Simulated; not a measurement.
Method: DFT PBE, scalar-relativistic, plane waves, PAW. All cells share a 420 eV cutoff and Γ-centred k meshes spaced about 0.3 Å⁻¹ or finer (0.25 for metals, 2π included). No spin polarisation.

Temperature and zero-point effects are left out.

Two forms of GaBi₂Sb₃S were relaxed alike.

A.

```
CELL_PARAMETERS angstrom
3.26842 1.88702 5.47517
-3.26842 1.88702 5.47517
0.00000 -3.77404 5.47517
ATOMIC_POSITIONS crystal
Ga 0.28538 0.28538 0.28538
Sb 0.81910 0.30938 0.81910
Sb 0.30938 0.81910 0.81910
Sb 0.81910 0.81910 0.30938
Bi 0.79407 0.79407 0.79407
Bi 0.50216 0.50216 0.50216
S 0.14547 0.14547 0.14547
```

B.

```
CELL_PARAMETERS angstrom
4.79200 0.00000 0.00000
-2.39600 4.14999 0.00000
0.00000 0.00000 11.52962
ATOMIC_POSITIONS crystal
Ga 0.00000 0.00000 0.52414
Sb 0.00000 0.00000 0.04783
Sb 0.66667 0.33333 0.21930
Sb 0.33333 0.66667 0.62588
Bi 0.33333 0.66667 0.35097
Bi 0.66667 0.33333 0.92745
S 0.66667 0.33333 0.67299
```

Question: Which would you expect to be lower, and how large is the difference?

Answer: They are level within the accuracy (3 meV/atom apart, with B the lower in these runs). A has space group R3m (No. 160), 28.9 Å³/atom and no gap on its mesh; B has space group P3m1 (No. 156), 32.8 Å³/atom and no gap. Counting S or Sb atoms around Bi and Ga (for each partner element, those within 1.25 times its shortest distance or 1.15 times the sum of covalent radii, where it is the nearest in units of that sum or under 1.3; a plus sign parts groups by distance over the sum of covalent radii; a slash parts the counts of unlike sites), A has Ga 1+6, Bi 3/3+3 and B has Ga 3, Bi 4/5. Even the lower one lies +0.18 eV/atom against the reference forms of the elements (uncorrected), so neither is stable at this level. In A, Ga has 1 S at 2.30 Å and 6 Sb at 3.31 Å; Sb has 2 Bi at 3.06–3.09 Å, 4 Sb at 3.20–3.33 Å, 1 S at 3.25 Å, 2 Ga at 3.31 Å and 1 Bi at 3.61 Å; Bi on its first site is surrounded by 3 Sb at 3.06 Å, 3 Sb at 3.61 Å, 3 S at 3.79 Å and 3 Bi at 3.83 Å; S has 1 Ga at 2.30 Å, 3 Sb at 3.25 Å and 6 Bi at 3.79 Å; 1 more site not described. In B, Ga is surrounded by 3 Sb at 3.01 Å, 3 S at 3.26 Å and 3 Bi at 3.41 Å; around Sb on its first site lie 3 Bi at 3.10 Å and 3 Sb at 3.40 Å; Bi on its first site has 4 Sb at 3.16–3.17 Å and 3 Ga at 3.41 Å; S is surrounded by 3 Sb at 2.82 Å, 1 Bi at 2.93 Å and 3 Ga at 3.26 Å; 3 more sites not described. Both come from trial cells of a structure search, whose lowest cell (P4mm, 30.9 Å³/atom) lies 70 meV/atom below the lower of the two.

The k mesh leaves some 4 meV/atom of noise in the energy of each metallic cell. Spin–orbit coupling, which can matter for Bi and Sb, is left out. Cells relaxed within their symmetry can be saddle points. Some types were kept out of the candidates beforehand, so the set may lack a known form.

Run times: 3 of the runs behind this (PBE cell relaxation; inputs of 7 atoms) needed 68 s to 13 min of wall time each, on one thread of Arm Neoverse V1. Launch command: `dft run input.yaml --threads 1 --pin off --max-ram 2560MiB --backend cpu --events-out ev --progress --plain --runs-dir out`. The hosts were shared, so the times are rough. The program was a development build.
